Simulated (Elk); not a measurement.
The nuclei carry fractional charges, and the cell as many electrons: an alchemical model of alloying.

Elk 11.2.3 (with local patches), all-electron APW+lo, PBE, scalar-relativistic bands, R·Kmax = 7.5, lmax = 8, energies extrapolated to zero smearing, Fermi–Dirac smearing of 0.082 eV, spheres of 2.25 bohr, meshes bcc 19×19×19, fcc 18×18×18, hcp 17×17×9; all structures at 12.10 Å³/atom, hcp at c/a = 1.62. For eight real non-magnetic metals such differences agreed with a second LAPW code within 2 meV/atom on the same meshes, but the meshes themselves leave up to 10 meV/atom. N(EF) comes from the interpolated density of states. The volume was set, not relaxed. Ferromagnetic starts of bcc and fcc and hcp fell back to the non-magnetic state.

```
structure  E − E(bcc, no spin) (meV/atom)  N(EF), interpolated DOS (states/eV/atom)
      bcc                             0.0                                      1.38
      fcc                           211.4                                      1.63
      hcp                           271.5                                      2.18
```

Task: Which nuclear charge gives this table?

Result: Z = 24.33, between Cr and Mn. Other candidates weren't computed, and some may come near.

Run times: 3 timed runs behind this took 16 to 39 s of wall time each, on one thread of Arm Neoverse V2. Launch command: `OMP_NUM_THREADS=1 elk`. The hosts were shared with other jobs, which can slow a run.
